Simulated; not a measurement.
## Energy ranking of Nb₂PdS₅ structures

Method: DFT PBE, scalar-relativistic, plane waves, PAW. Settings: cutoff 420 eV, Γ-centred meshes spaced at most about 0.3 Å⁻¹, and about 0.25 Å⁻¹ or finer for metals (2π included), Gaussian smearing. No spin polarisation.

Formation energies are uncorrected and refer to the elements' standard structures at the same level.

These are static total energies at zero pressure. Only the structures computed here compete, so a lower one can exist. No dispersion correction is applied, so the spacing and binding between layers, chains or molecules are poorly described (Cmcm at 23.2 Å³/atom), and this can change margins and order among such cells. The reference form of S is held partly by dispersion forces, which this level lacks.

Invented guesses and database cells were relaxed alike, and ends that match in structure were merged. ΔE counts from the first row. Coordination counts S atoms around Nb and Pd (those within 1.25 times the shortest such distance or 1.15 times the sum of covalent radii, 1.27 where that leaves under three; a slash parts the counts of unlike sites). The ends were matched against large subsets of the Crystallography Open Database and the Materials Project, so a missing match doesn't prove that a structure is unreported.

```csv
#,reached from,type and space group,atoms,Å³/atom,coordination,ΔE (meV/atom),gap on mesh (eV),in databases
1,a Materials Project cell,C2/m (No. 12),16,19.5,"Nb 6/7, Pd 4",0,0.00,Materials Project
2,a cell proposed by chemical analogy,Cmcm (No. 63),16,23.2,"Nb 6, Pd 4",74,0.00,no match
3,a cell proposed by chemical analogy,Cmcm (No. 63),16,21.9,"Nb 5, Pd 6",281,0.00,no match
```

The lowest: Space group C2/m (No. 12), monoclinic, a = 12.559 Å, b = 3.304 Å, c = 15.755 Å, β = 107.6°. Around Nb on its first site lie 6 S at 2.47–2.48 Å and 2 Pd at 3.19 Å; Nb on its second site is surrounded by 7 S at 2.49–2.73 Å and 1 Pd at 3.05 Å; Pd on its first site is surrounded by 4 S at 2.46 Å and 2 Nb at 3.05 Å; Pd on its second site is surrounded by 4 S at 2.35 Å and 4 Nb at 3.19 Å; around S on its first site lie 2 Pd at 2.46 Å and 3 Nb at 2.60–2.73 Å; 4 more sites not described. Its energy over the elements is −0.91 eV/atom. A negative formation energy is needed for stability but isn't enough: competing phases decide. Materials Project cells can be hypothetical, and an observed structure of this formula, if there is one, may be missing.

```cif
data_structure
_symmetry_space_group_name_H-M 'P 1'
_symmetry_Int_Tables_number 1
_cell_length_a 6.4931
_cell_length_b 6.4931
_cell_length_c 15.7553
_cell_angle_alpha 107.020
_cell_angle_beta 107.020
_cell_angle_gamma 29.477
_cell_volume 311.53
loop_
_atom_site_label
_atom_site_type_symbol
_atom_site_fract_x
_atom_site_fract_y
_atom_site_fract_z
_atom_site_occupancy
Nb1 Nb 0.43051 0.43051 0.81817 1
Nb2 Nb 0.56949 0.56949 0.18183 1
Nb3 Nb 0.85516 0.85516 0.62428 1
Nb4 Nb 0.14484 0.14484 0.37572 1
Pd1 Pd 0.00000 0.00000 0.50000 1
Pd2 Pd 0.00000 0.00000 0.00000 1
S1 S 0.35328 0.35328 0.49642 1
S2 S 0.64672 0.64672 0.50358 1
S3 S 0.16908 0.16908 0.11657 1
S4 S 0.83092 0.83092 0.88343 1
S5 S 0.92074 0.92074 0.11729 1
S6 S 0.07926 0.07926 0.88270 1
S7 S 0.74327 0.74327 0.30830 1
S8 S 0.25673 0.25673 0.69170 1
S9 S 0.50574 0.50574 0.69048 1
S10 S 0.49427 0.49427 0.30952 1
```

The second: Space group Cmcm (No. 63), orthorhombic, a = 3.477 Å, b = 13.758 Å, c = 15.490 Å. Nb has 6 S at 2.47–2.58 Å and 2 Pd at 2.86 Å; Pd has 4 S at 2.39–2.40 Å and 4 Nb at 2.86 Å; S on a site of symmetry m has 1 Pd at 2.39 Å and 2 Nb at 2.47 Å; S on a site of symmetry m2m has 2 Pd at 2.40 Å and 2 Nb at 2.50 Å; 1 more site not described. Counting S atoms around Nb and Pd, the first has Nb 6/7, Pd 4 and the second has Nb 6, Pd 4. Cells relaxed within their symmetry can be saddle points. Some structure types and database cells were kept out of the candidates from the start, so a known form may be missing.
